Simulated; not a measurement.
The cell is AgF in the wurtzite structure; cell and atoms were relaxed with r2SCAN. The symmetry is P6_3mc (No. 186, hexagonal); a = 3.086 Å, c = 7.444 Å in the conventional setting, 15.35 Å³ an atom. Ag is surrounded by 4 F at 2.15–2.38 Å; F is surrounded by 4 Ag at 2.15–2.38 Å.

```cif
data_structure
_symmetry_space_group_name_H-M 'P 1'
_symmetry_Int_Tables_number 1
_cell_length_a 3.0859
_cell_length_b 3.0859
_cell_length_c 7.4439
_cell_angle_alpha 90.000
_cell_angle_beta 90.000
_cell_angle_gamma 120.000
_cell_volume 61.39
loop_
_atom_site_label
_atom_site_type_symbol
_atom_site_fract_x
_atom_site_fract_y
_atom_site_fract_z
_atom_site_occupancy
Ag1 Ag 0.33333 0.66667 0.04322 1
Ag2 Ag 0.66667 0.33333 0.54322 1
F1 F 0.33333 0.66667 0.33178 1
F2 F 0.66667 0.33333 0.83178 1
```

The questions ask for values computed with a plane-wave code on this geometry. Note: simulated data, non-magnetic, for a generated structure that need not be the stable one.

Given (12×12×4 mesh): LDA gives an indirect gap of 0.22 eV, from k = (-0.047, 0.422, 0) to Γ; the least direct gap is 0.62 eV at Γ.

Problem. What does HSE06 give for the gap (6×6×2 mesh)?

Solution. With HSE06 the valence top lies at k = (-0.047, 0.422, 0) and the conduction bottom at Γ, 1.87 eV higher; the smallest vertical gap, at Γ, is 2.46 eV. The gap differs by +1.65 eV from LDA's.

Problem. What does PBE0 give for the gap (6×6×2 mesh)?

Solution. The PBE0 gap is indirect, 2.61 eV (k = (-0.047, 0.422, 0) to Γ), below the direct gap of 3.21 eV at Γ. The gap differs by +2.39 eV from LDA's.

Problem. How does the gap change from LDA to r2SCAN0 (6×6×2)?

Solution. With r2SCAN0 the valence top lies at k = (-0.047, 0.422, 0) and the conduction bottom at Γ, 2.92 eV higher; the smallest vertical gap, at Γ, is 3.54 eV. The gap differs by +2.70 eV from LDA's.

Problem. Estimate the gap with Hartree-Fock on 6×6×2.

Solution. Hartree-Fock gives an indirect gap of 10.81 eV, from k = (-0.047, 0.422, 0) to Γ; the least direct gap is 11.75 eV at Γ. The gap differs by +10.59 eV from LDA's.

Problem. Order these levels by the gap that they give, smallest first.
A. HSE06
B. DDH-PBE0
C. PBE0
D. Hartree-Fock
E. LDA
F. r2SCAN
G. r2SCAN0

Solution. E (0.22 eV), F (0.73 eV), A (1.87 eV), B (2.00 eV), C (2.61 eV), G (2.92 eV), D (10.81 eV).

Problem. Roughly how does the cost of the PBE+SOC run (12×12×4) compare with r2SCAN's (12×12×4)?

Solution. About 3 times as much (70 core-seconds against 23 core-seconds, on 2 threads of Arm Neoverse V1 (shared host)).

Problem. What are ε∞ and the Born charges with PBE?

Solution. The clamped-ion dielectric constant comes out as 5.26 along x and y, 5.58 along z. Born charges, averaged over directions: Ag +1.28, F -1.28 e.

Problem. Relaxed again with PBEsol, is the cell stable at the zone centre, and where do its optical modes lie?

Solution. One optical level at Γ is imaginary (24i cm⁻¹, printed negative). By the program's warning the force constants, and with them frequencies and ε⁰, aren't converged on this mesh, so whether the cell is unstable needs a finer one.

Only the levels marked +SOC include spin-orbit coupling.

Where an edge lies off the special points, it is a point of the mesh or the k point where a search put PBE's edge or least direct gap, reused for the other functionals, whose own edges may lie a little apart.

Coordinates of k points refer to the reciprocal vectors of the primitive cell of the runs.

The meshes of the hybrids are coarse, so their gaps aren't converged to the digits shown.

PBE's own run along the path (0.37 eV) came before the search for the edges and missed one, so it isn't listed.
